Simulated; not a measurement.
Level of theory: DFT PBE, scalar-relativistic, plane waves, PAW. All cells share a 420 eV cutoff and Γ-centred k meshes spaced about 0.3 Å⁻¹ or finer (0.25 for metals, 2π included). No spin polarisation.

Relaxed structures of Hf3SnS4, with energies over the first row. Coordination counts S atoms around Hf and Sn (those within 1.25 times the shortest such distance or 1.15 times the sum of covalent radii; the shortest distance is added where it is long for a bond; a slash parts the counts of unlike sites).

| # | form | sites | V (Å³/atom) | coordination | ΔE (meV/atom) |
| --- | --- | --- | --- | --- | --- |
| 1 | P3m1 | Hf 1c, 1b, 1b; Sn 1a; S 1a, 1b, 1c, 1c | 25.2 | Hf 3/6, Sn 6 from 4.1 Å | 0 |
| 2 | P-3m1 | Hf 1a, 2d; Sn 1b; S 2d, 2d | 25.3 | Hf 3/6, Sn 6 from 4.1 Å | 17 |

A further structure, relaxed alike:

```
CELL_PARAMETERS angstrom
7.07685 0.00000 0.00000
-3.53843 6.12873 0.00000
0.00000 0.00000 3.49331
ATOMIC_POSITIONS crystal
Hf 0.49458 0.50542 0.00000
Hf 0.01084 0.50542 0.00000
Hf 0.49458 0.98916 0.00000
Sn 0.00000 0.00000 0.00000
S 0.63414 0.81707 0.50000
S 0.66667 0.33333 0.50000
S 0.18293 0.36585 0.50000
S 0.18293 0.81707 0.50000
```

Problem. Place it among the others.

Solution. It is the highest, 166 meV/atom above row 1, with space group P-6m2 (No. 187) and 18.9 Å³/atom. Counting S atoms around Hf and Sn, this cell has Hf 6, Sn 6 and row 1 has Hf 3/6, Sn 6 from 4.1 Å. Around Hf lie 6 S at 2.59–2.74 Å, 6 Hf at 3.42–3.65 Å and 2 Sn at 3.54 Å; around Sn lie 6 S at 2.84 Å, 2 Sn at 3.49 Å and 6 Hf at 3.54 Å; around S on a site of symmetry mm2 lie 4 Hf at 2.59 Å and 2 Sn at 2.84 Å; around S on a site of symmetry -6m2 lie 6 Hf at 2.74 Å.

For metals, differences of a few meV/atom aren't resolved. No dispersion correction is applied, so the spacing and binding between layers, chains or molecules are poorly described (P3m1, P-3m1), and this can change margins and order among such cells. Spin–orbit coupling, which can matter for Hf, is left out. With atoms moved at random, row 1 came back. Row 2 and the further cell had no clear such test and can be saddle points.

Wall time of the runs, where recorded: PBE cell relaxation (3 runs, 8 atoms), 4 to 7.4 min each on one thread; PBE phonon run, 36 min on 3 threads. They ran on Intel Xeon at 2.7 GHz. Launch command of the longest: `dft run input.yaml --threads 3 --pin off --max-ram 7680MiB --backend cpu --events-out ev --progress --plain --runs-dir out`. This isn't a like-for-like benchmark. The hosts were shared, so the times are rough. The program was a development build.
